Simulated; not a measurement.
Trial structure of LaCl3, not yet relaxed:

```
La Cl
1.0
    -2.62740    2.62740    5.20792
     2.62740   -2.62740    5.20792
     2.62740    2.62740   -5.20792
La Cl
1 3
Direct
  0.00000 0.00000 0.00000
  0.75000 0.25000 0.50000
  0.25000 0.75000 0.50000
  0.50000 0.50000 0.00000
```

Computed with an electronic-structure code, DFT PBE, scalar-relativistic, plane waves, PAW. Settings: cutoff 420 eV, Γ-centred mesh 6×6×6 on the computed 4-atom cell, Gaussian smearing of 0.10 eV; no spin polarisation.

Formation energies are uncorrected and refer to the elements' standard structures at the same level (Cl₂ as a molecule).

Problem. What does a single point on this coarse mesh give?

Solution. The pressure is -9.5 GPa (the mean over three directions, positive in compression), the largest force is 0.00 eV/Å (symmetry fixes the atoms), and the energy is −1.47 eV/atom against the elements. The shortest distance is 3.70 Å.

Problem. How much does it gain on relaxing, and where does it end?

Solution. Relaxing gains about 0.64 eV/atom in 10 ionic steps and ends at −2.107 eV/atom on the finer mesh. The symmetry stays I4/mmm (No. 139). The volume per atom shrinks by 37.3 %, from 36.0 to 22.6 Å³. The shortest distance goes from 3.70 Å (La–Cl and Cl–Cl) to 3.13 Å (La–Cl and Cl–Cl). Conventional cell: a = 4.627 Å, c = 8.428 Å. La is surrounded by 12 Cl at 3.13–3.27 Å; Cl on a site of symmetry -4m2 has 4 La at 3.13 Å and 8 Cl at 3.13–3.27 Å; around Cl on a site of symmetry 4/mmm lie 8 Cl at 3.13 Å and 4 La at 3.27 Å.

The last run used an 8×8×8 mesh for its 4-atom cell and Gaussian smearing of 0.02 eV. The relaxation can't lower the symmetry of the start. Symmetry constrained the relaxation, so the result can be a saddle point.

Wall time of the runs with 4 atoms in the input, where recorded: PBE single point, 3 s; PBE cell relaxation (2 runs), 10 to 19 s each. They ran on one thread of Intel Xeon 6975P-C (Granite Rapids). Launch command: `dft run input.yaml --threads 1 --pin off --max-ram 2560MiB --backend cpu --events-out ev --progress --plain --runs-dir out`. This isn't a like-for-like benchmark. The hosts were shared with other jobs. The program was a development build.
